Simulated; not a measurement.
O started on a Ga site next to Ga started in the widest void in β-Ga2O3, 121 atoms, charge +1 (first site at 0.410, 0.500, 0.602 in fractions of the cell)

All numbers come from an electronic-structure code (PAW, plane waves, no spin–orbit coupling) at the single k point (¼, ¼, ¼) without its symmetry partners. The atoms were relaxed with PBEsol in a fixed cell; other functionals are single points on those atoms unless said otherwise. The valence top and gap of the host come from its small cell on a dense mesh, with the band extrema sought between the mesh points, lined up by the mean potential, PBEsol gap 2.22 eV, r²SCAN gap 2.97 eV. The charge correction uses an assumed dielectric constant of 10.2.

Relaxed structure:

```xyz
121
Lattice="12.2775 0.0000 0.0009 0.0000 9.1418 0.0000 -2.7572 0.0000 11.2891" Properties=species:S:1:pos:R:3 pbc="T T T"
Ga    4.7776    1.5151    1.1919
Ga    3.3350    1.5173    6.7949
Ga    4.7936    4.5729    1.1830
Ga    4.7776    7.6308    1.1920
Ga    3.3332    7.6254    6.7948
Ga    1.5197    1.5193    1.7586
Ga    0.1447    1.5259    7.4142
Ga    1.5296    4.5721    1.7368
Ga    0.0549    4.5745    7.3417
Ga    1.5201    7.6250    1.7585
Ga    0.1431    7.6214    7.4149
Ga    0.0198    0.0025    4.4849
Ga   -1.3499    0.0016   10.1295
Ga    0.0391    3.0408    4.4715
Ga   -1.3838    3.0526   10.1213
Ga    0.0384    6.1063    4.4711
Ga   -1.3848    6.0923   10.1217
Ga   10.8995    0.0012    1.1644
Ga    9.5001    0.0029    6.7948
Ga   10.9120    3.0466    1.1339
Ga    9.5115    3.0311    6.7621
Ga   10.9121    6.0980    1.1336
Ga    9.5102    6.1155    6.7621
Ga    7.6854    0.0024    1.7779
Ga    6.2799    0.0005    7.3987
Ga    7.7054    3.0453    1.7041
Ga    6.3557    2.9693    7.4468
Ga    7.7055    6.1010    1.7038
Ga    6.3530    6.1727    7.4489
Ga    3.2415    0.0014    3.8896
Ga    1.8698    0.0024    9.5045
Ga    3.2462    3.0294    3.7991
Ga    1.7958    2.9844    9.6596
Ga    3.2465    6.1144    3.7994
Ga    1.7966    6.1627    9.6596
Ga    6.1833    1.5189    4.4865
Ga    4.7785    1.5175   10.1242
Ga    6.2431    4.5720    4.3249
Ga    4.7047    4.5736   10.0463
Ga    6.1826    7.6250    4.4858
Ga    4.7783    7.6296   10.1248
Ga    9.3903    1.5260    3.8582
Ga    8.0210    1.5036    9.5294
Ga    9.4400    4.5731    3.8247
Ga    7.9913    4.5723    9.5145
Ga    9.3901    7.6202    3.8583
Ga    8.0210    7.6405    9.5289
Ga    4.2261    4.5684    6.2380
O     3.1910    4.5675    7.9073
O     2.8727    1.5397    5.0147
O     1.4609    1.4730   10.7265
O     2.9718    4.5717    4.9413
O     1.4924    4.5728   10.7278
O     2.8734    7.6045    5.0143
O     1.4610    7.6737   10.7267
O     3.4189    1.5193    2.4673
O     2.0266    1.5480    8.1344
O     3.4195    4.5720    2.4239
O     1.9082    4.5846    8.2576
O     3.4190    7.6250    2.4674
O     2.0254    7.6003    8.1344
O    -0.9726    1.5299    4.1988
O    -2.3489    1.5195    9.8234
O    -0.9497    4.5733    4.2008
O    -2.3705    4.5721    9.8203
O    -0.9729    7.6171    4.1980
O    -2.3492    7.6256    9.8240
O     1.8785    0.0013    0.6131
O     0.5253    0.0025    6.2593
O     1.8801    3.0406    0.5973
O     0.4991    3.0543    6.2584
O     1.8802    6.1035    0.5974
O     0.4982    6.0942    6.2577
O     9.0456    0.0022    5.0155
O     7.6547    0.0012   10.6849
O     9.0042    3.0709    4.9976
O     7.6599    3.0415   10.6512
O     9.0038    6.0755    4.9974
O     7.6598    6.1032   10.6512
O     1.3588    0.0018    3.1715
O    -0.0181    0.0031    8.8136
O     1.3609    3.0535    3.1520
O    -0.0222    3.0683    8.8237
O     1.3611    6.0918    3.1524
O    -0.0248    6.0803    8.8237
O     9.5655    0.0019    2.4691
O     8.1834    0.0009    8.1242
O     9.5758    3.0491    2.4411
O     8.1828    3.0679    8.0830
O     9.5759    6.0961    2.4409
O     8.1820    6.0763    8.0832
O     5.7762    0.0022    1.4575
O     4.3531    9.1417    7.0811
O     5.7726    3.0402    1.4537
O     4.5132    2.9019    6.9998
O     5.7726    6.1058    1.4536
O     4.5074    6.2366    7.0019
O     5.1669    0.0014    4.2104
O     3.7724    0.0027    9.8408
O     5.1835    3.0562    4.1877
O     3.7287    3.0094    9.8821
O     5.1834    6.0874    4.1874
O     3.7297    6.1376    9.8823
O     8.0520    1.5101    0.5970
O     6.7450    1.4911    6.2405
O     8.0098    4.5730    0.5368
O     6.3507    4.5720    6.2016
O     8.0523    7.6366    0.5973
O     6.7400    7.6496    6.2412
O     7.5088    1.5315    3.1604
O     6.1333    1.5047    8.8286
O     7.5612    4.5732    3.0865
O     6.1023    4.5725    8.7894
O     7.5087    7.6148    3.1605
O     6.1326    7.6394    8.8284
O    11.8925    1.5240    1.4386
O    10.5097    1.5244    7.0779
O    11.8957    4.5723    1.4259
O    10.4660    4.5736    7.0685
O    11.8929    7.6205    1.4384
O    10.5086    7.6225    7.0777
```

Chemical potentials μ are those of reference phases of the elements at zero temperature by the same functional (the usual solids, diamond for C, grey Sn, and the molecules H2, N2, O2, F2, Cl2, Br2 and S8).

```
functional  E(defect) − E(host) − Σ nμ + q·E_VBM (eV)  monopole (eV)  alignment (eV)  formation energy at E_F = VBM (eV)  moment (μB)             wall time, shared host
    PBEsol                                       2.29           0.18           -0.01                                2.46          1.0  24 s on NVIDIA GB200 (relaxation)
```

Q: Estimate the formation energy and moment that r²SCAN gives on these atoms.

A: 2.57 eV at E_F = VBM (2.39 eV before the monopole term 0.18 eV and the alignment 0.00 eV), moment 1.0 μB.

r²SCAN one-electron levels near the gap (the ten most localised at most), from the host's valence top, not corrected for the charge's images:

```
level (eV)  spin  filling  atoms sharing it  element of the atom with most weight
     -0.19  down     1.00              20.6                                     O
     -0.13    up     1.00              17.3                                     O
     -0.12  down     1.00              22.6                                     O
     -0.05  down     1.00              26.2                                     O
     -0.04    up     1.00              26.2                                     O
     -0.03  down     1.00              12.1                                     O
      0.00  down     1.00              25.6                                     O
      0.07    up     1.00              22.4                                     O
      0.24  down     1.00               7.6                                     O
      1.68  down     0.00               3.1                                     O
```

All elements are taken at their own reference at once; growth conditions shift these energies, within the limits that competing phases set.

One k point and a cell of this size can leave errors of several tenths of an eV in such numbers.

The relaxed structure no longer contains the antisite pair it started from. The Ga has moved back towards the vacated site, and the displaced O has bonded to a lattice O, so the defect is in effect a split oxygen interstitial, and the formation energy belongs to that. The O–O distance is close to that of superoxide and clearly shorter than a peroxide bond. The electron count agrees: O₂⁻ in place of a lattice O²⁻ carries one positive charge and leaves one unpaired electron in the π* shell, as the moment of 1.0 μB indicates. The empty spin-down level at 1.68 eV, near the middle of the r²SCAN gap and localised mainly on O, is probably the remaining π* hole. Filling it should give a peroxide with a longer, weaker O–O bond, because the added electron is antibonding. With only the positive charge state computed, the position of that donor transition remains open, since an empty one-electron level doesn't include the relaxation that follows electron capture.
